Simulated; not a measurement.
# H started in the widest void in zincblende BP, 65 atoms, charge −1

Theory: DFT, PBEsol, PAW, plane waves.

Command:

```sh
dft run in.yaml --threads 8 --pin off --max-ram 118750MiB --runs-dir r --events-out ev --progress --plain --backend cuda --devices 0, --max-vram 170GiB
```

The input less its lattice and atoms:

```yaml
crystal:
  symmetry: { detect: false }
kpoints:
  mp_grid: { grid: [1, 1, 1], shift: [0.25, 0.25, 0.25] }
hamiltonian:
  xc: pbesol
total_charge: -1
scf:
  occupations: { method: fermi_dirac, width: 0.01 }
relax:
  f_tol: 0.03
  max_steps: 80
  escape_saddle: false
  adjacent_minimum: "off"
output:
  forces: true
  eigenvalues: true
  populations: true
  charged_corrections: { epsilon: 11 }
```

Start:

```
B P H
1.0
     9.04038    0.00000    0.00000
     0.00000    9.04038    0.00000
     0.00000    0.00000    9.04038
B P H
32 32 1
Cartesian
  0.0410 0.0122 0.0327
  0.0021 9.0370 4.5054
  9.0116 4.5079 0.0037
  9.0401 4.5355 4.5545
  4.4811 9.0398 0.0289
  4.5218 0.0263 4.5168
  4.5077 4.5355 9.0371
  4.5145 4.5191 4.5226
  2.2816 2.2224 0.0218
  2.2392 2.2529 4.5117
  2.2695 6.7445 9.0342
  2.2775 6.7816 4.5084
  6.7810 2.2993 0.0054
  6.7754 2.2705 4.5254
  6.7695 6.7883 0.0040
  6.7939 6.8119 4.5499
  2.2504 0.0311 2.2409
  2.2628 0.0138 6.7714
  2.2760 4.5307 2.2616
  2.2614 4.4895 6.7894
  6.7560 9.0325 2.2757
  6.7972 0.0221 6.7434
  6.7969 4.5348 2.2552
  6.7823 4.5229 6.8040
  0.0106 2.2780 2.2946
  9.0037 2.2869 6.7755
  0.0011 6.7537 2.2119
  9.0319 6.7921 6.7672
  4.4937 2.2353 2.2742
  4.4867 2.2455 6.7635
  4.5309 6.7979 2.2470
  4.5194 6.7839 6.8358
  1.1569 1.1381 1.1218
  1.1034 1.1139 5.6532
  1.1248 5.6680 1.1380
  1.1230 5.6661 5.6475
  5.6436 1.1509 1.1251
  5.6688 1.1424 5.6869
  5.6232 5.6511 1.1215
  5.6533 5.6544 5.6689
  3.3964 3.3827 1.1445
  3.4085 3.3728 5.6150
  3.3808 7.8780 1.1232
  3.3700 7.9168 5.6628
  7.8609 3.3754 1.1030
  7.9190 3.3786 5.6536
  7.9006 7.9117 1.1491
  7.9134 7.9247 5.6139
  3.3773 1.1348 3.4112
  3.3597 1.1145 7.9258
  3.3792 5.6601 3.4322
  3.3732 5.6592 7.9354
  7.9010 1.1330 3.3906
  7.9044 1.1176 7.9244
  7.9357 5.6515 3.3986
  7.9043 5.6566 7.9089
  1.0981 3.3897 3.4157
  1.1266 3.4189 7.8529
  1.1192 7.8980 3.3940
  1.1330 7.9163 7.8989
  5.6277 3.3575 3.4059
  5.6747 3.3757 7.9267
  5.6693 7.9181 3.3907
  5.6133 7.9055 7.9524
  3.3844 3.4184 3.4020
```

Steps:

| step | energy less the first (eV) | largest force component (eV/Å) |
| --- | --- | --- |
| start | 0.000 | 1.574 |
| 1 | -0.716 | 0.747 |
| 2 | -0.923 | 0.128 |
| 3 | -0.931 | 0.087 |
| 4 | -0.937 | 0.036 |
| 5 | -0.938 | 0.011 |

A structure on the way, about -0.72 eV from the start:

```
B P H
1.0
     9.04038    0.00000    0.00000
     0.00000    9.04038    0.00000
     0.00000    0.00000    9.04038
B P H
32 32 1
Cartesian
  0.0132 0.0176 0.0162
  9.0375 9.0335 4.5366
  9.0306 4.5304 9.0403
  9.0271 4.5236 4.5303
  4.5202 9.0390 9.0371
  4.5147 9.0388 4.5151
  4.5185 4.5357 0.0072
  4.4771 4.4945 4.5064
  2.2727 2.2356 0.0158
  2.2670 2.2658 4.5030
  2.2705 6.7713 0.0046
  2.2567 6.7854 4.5146
  6.7777 2.2876 0.0129
  6.7855 2.2653 4.5235
  6.7694 6.7904 9.0360
  6.7762 6.7965 4.5301
  2.2585 0.0154 2.2569
  2.2566 0.0019 6.7902
  2.2664 4.5149 2.2731
  2.2410 4.5035 6.8114
  6.7853 9.0306 2.2704
  6.7823 0.0238 6.7636
  6.7916 4.5160 2.2494
  6.7731 4.5250 6.7886
  0.0003 2.2670 2.2794
  9.0283 2.2790 6.7744
  9.0396 6.7708 2.2497
  9.0306 6.7835 6.7773
  4.5082 2.2693 2.2750
  4.5127 2.2534 6.7834
  4.5185 6.7989 2.2526
  4.5071 6.7733 6.8013
  1.1476 1.1325 1.1346
  1.1323 1.1279 5.6606
  1.1295 5.6782 1.1470
  1.1161 5.6502 5.6505
  5.6555 1.1367 1.1431
  5.6546 1.1349 5.6629
  5.6428 5.6598 1.1370
  5.6337 5.6393 5.6465
  3.3941 3.3972 1.1374
  3.3830 3.3791 5.6699
  3.3987 7.9164 1.1268
  3.3725 7.9154 5.6604
  7.8993 3.3882 1.1104
  7.9125 3.3893 5.6592
  7.9123 7.9051 1.1392
  7.8947 7.9116 5.6416
  3.4007 1.1331 3.3977
  3.3808 1.1267 7.9203
  3.3701 5.6718 3.4046
  3.3806 5.6539 7.9350
  7.9162 1.1279 3.4013
  7.9062 1.1438 7.9141
  7.9092 5.6443 3.3904
  7.8989 5.6535 7.9093
  1.1059 3.3876 3.4040
  1.1271 3.3971 7.9024
  1.1229 7.9208 3.4010
  1.1242 7.9112 7.9150
  5.6565 3.3787 3.4006
  5.6643 3.3974 7.9280
  5.6591 7.9205 3.3830
  5.6330 7.8997 7.9070
  3.3269 3.3600 3.3417
```

End:

```
B P H
1.0
     9.04038    0.00000    0.00000
     0.00000    9.04038    0.00000
     0.00000    0.00000    9.04038
B P H
32 32 1
Direct
  0.00000 0.00071 0.00094
  0.00006 0.00081 0.50094
  0.00005 0.50074 0.00098
  0.99691 0.50035 0.50057
  0.49999 0.00079 0.00099
  0.49966 0.99768 0.50059
  0.49963 0.50033 0.99793
  0.49901 0.49972 0.49997
  0.25008 0.25084 0.00011
  0.25217 0.25293 0.49737
  0.24935 0.75083 0.00026
  0.24912 0.75057 0.49995
  0.75007 0.25005 0.00022
  0.74982 0.24989 0.49994
  0.74964 0.75035 0.00036
  0.74961 0.75034 0.49998
  0.25010 0.99989 0.25101
  0.24935 0.00005 0.75103
  0.25209 0.49730 0.25305
  0.24917 0.49973 0.75074
  0.75010 0.00007 0.25029
  0.74965 0.00014 0.75057
  0.74983 0.49971 0.25008
  0.74963 0.49979 0.75057
  0.99913 0.25078 0.25099
  0.99931 0.25009 0.75106
  0.99931 0.75082 0.25035
  0.99940 0.75036 0.75057
  0.49659 0.25277 0.25299
  0.49897 0.24988 0.75080
  0.49898 0.75057 0.25009
  0.49906 0.75032 0.75057
  0.12574 0.12651 0.12669
  0.12551 0.12627 0.62771
  0.12550 0.62748 0.12642
  0.12426 0.62536 0.62558
  0.62674 0.12624 0.12644
  0.62464 0.12500 0.62557
  0.62465 0.62536 0.12519
  0.62477 0.62548 0.62569
  0.37611 0.37683 0.12423
  0.37457 0.37528 0.62663
  0.37507 0.87591 0.12566
  0.37458 0.87499 0.62609
  0.87519 0.37581 0.12568
  0.87426 0.37533 0.62607
  0.87499 0.87567 0.12606
  0.87505 0.87581 0.62533
  0.37616 0.12394 0.37703
  0.37503 0.12548 0.87613
  0.37456 0.62640 0.37554
  0.37460 0.62582 0.87523
  0.87518 0.12549 0.37604
  0.87497 0.12585 0.87592
  0.87425 0.62586 0.37555
  0.87504 0.62514 0.87599
  0.12323 0.37690 0.37707
  0.12474 0.37580 0.87610
  0.12476 0.87592 0.37601
  0.12509 0.87571 0.87592
  0.62565 0.37530 0.37553
  0.62514 0.37532 0.87521
  0.62515 0.87501 0.37551
  0.62439 0.87577 0.87599
  0.35796 0.35885 0.35880
```

The calculation finished and met its thresholds.

Time: 3.8 s of wall time on one NVIDIA GB200 with 8 processor threads, on a host shared with other runs; peak host memory 1.7 GiB.

Question: How much energy did the relaxation gain, and which atom moved most?

Answer: 0.94 eV in 5 steps, from a start with small random displacements (neighbours that lie too close to an added atom are first pushed off); atom 65 (H) moved 0.28 Å, the median atom 0.03 Å (drift of the whole cell removed).
